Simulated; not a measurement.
All numbers below come from DFT PBE, scalar-relativistic, plane waves, PAW. All cells share a 420 eV cutoff and Γ-centred k meshes spaced about 0.3 Å⁻¹ or finer (0.25 for metals, 2π included). Collinear spin where magnetic atoms keep a moment.

Relaxed structures of Ta2Ge5Mo, with energies over the first row. Coordination counts Ge atoms around Mo and Ta (those within 1.25 times the shortest such distance or 1.15 times the sum of covalent radii, 1.27 where that leaves under three; a plus sign parts nearer from farther groups; a slash parts the counts of unlike sites).

| # | form | sites | V (Å³/atom) | coordination | ΔE (meV/atom) | moments |
| --- | --- | --- | --- | --- | --- | --- |
| 1 | Fmmm | Ta 8i; Ge 16m, 4a; Mo 4b | 18.6 | Ta 9, Mo 6 | 0 | ferromagnetic moments up to 0.9 μB |
| 2 | P4/mmm | Ta 2h; Ge 4i, 1b; Mo 1c | 17.7 | Ta 8, Mo 8 | 86 | no moments |

A further structure, relaxed alike (no moments):

```yaml
crystal:
  lattice:
    - [3.91008, 0.00000, 0.00000]
    - [0.00000, 3.91008, 0.00000]
    - [0.00000, 0.00000, 9.00377]
  atoms:
    - { symbol: Ta, position: [0.00000, 0.00000, 0.00000] }
    - { symbol: Ta, position: [0.50000, 0.50000, 0.50000] }
    - { symbol: Ge, position: [0.00000, 0.50000, 0.26344] }
    - { symbol: Ge, position: [0.50000, 0.00000, 0.73656] }
    - { symbol: Ge, position: [0.50000, 0.00000, 0.26344] }
    - { symbol: Ge, position: [0.00000, 0.50000, 0.73656] }
    - { symbol: Ge, position: [0.50000, 0.50000, 0.00000] }
    - { symbol: Mo, position: [0.00000, 0.00000, 0.50000] }
```

Task: Place it among the others.

Result: It is the highest, 164 meV/atom above row 1, with space group P4/mmm (No. 123) and 17.2 Å³/atom. Counting Ge atoms around Mo and Ta, this cell has Ta 8/4+8, Mo 8 and row 1 has Ta 9, Mo 6. Ta on its first site is surrounded by 4 Ge at 2.76 Å and 8 Ge at 3.07 Å; around Ta on its second site lie 4 Mo at 2.76 Å and 8 Ge at 2.89 Å; Ge on a site of symmetry 2mm is surrounded by 4 Ge at 2.76 Å, 2 Mo at 2.89 Å, 2 Ta at 2.89 Å, 2 Ge at 3.07 Å and 2 Ta at 3.07 Å; Mo has 4 Ta at 2.76 Å and 8 Ge at 2.89 Å; 1 more site not described.

Even the lowest cell shown lies +0.16 eV/atom against the elements' standard structures at this level. Spin–orbit coupling, which can matter for Ta, is left out. Another magnetic order may lie lower. Trial moments fell under 0.15 μB along the way in P4/mmm; another start might hold them. With atoms moved at random, row 2 came back. Row 1 and the further cell had no clear such test and can be saddle points. Some types were kept out of the candidates beforehand, so the set may lack a known form.

Wall times with 8 atoms in the input, where recorded: PBE single point (2 runs), 16 to 35 s each; PBE cell relaxation (3 runs), 63 s to 11 min each. They ran on one thread of Intel Xeon 6975P-C (Granite Rapids). Launch command: `dft run input.yaml --threads 1 --pin off --max-ram 2560MiB --backend cpu --events-out ev --progress --plain --runs-dir out`. Each time covers all that its run computed. The hosts were shared, and the program was a development build.
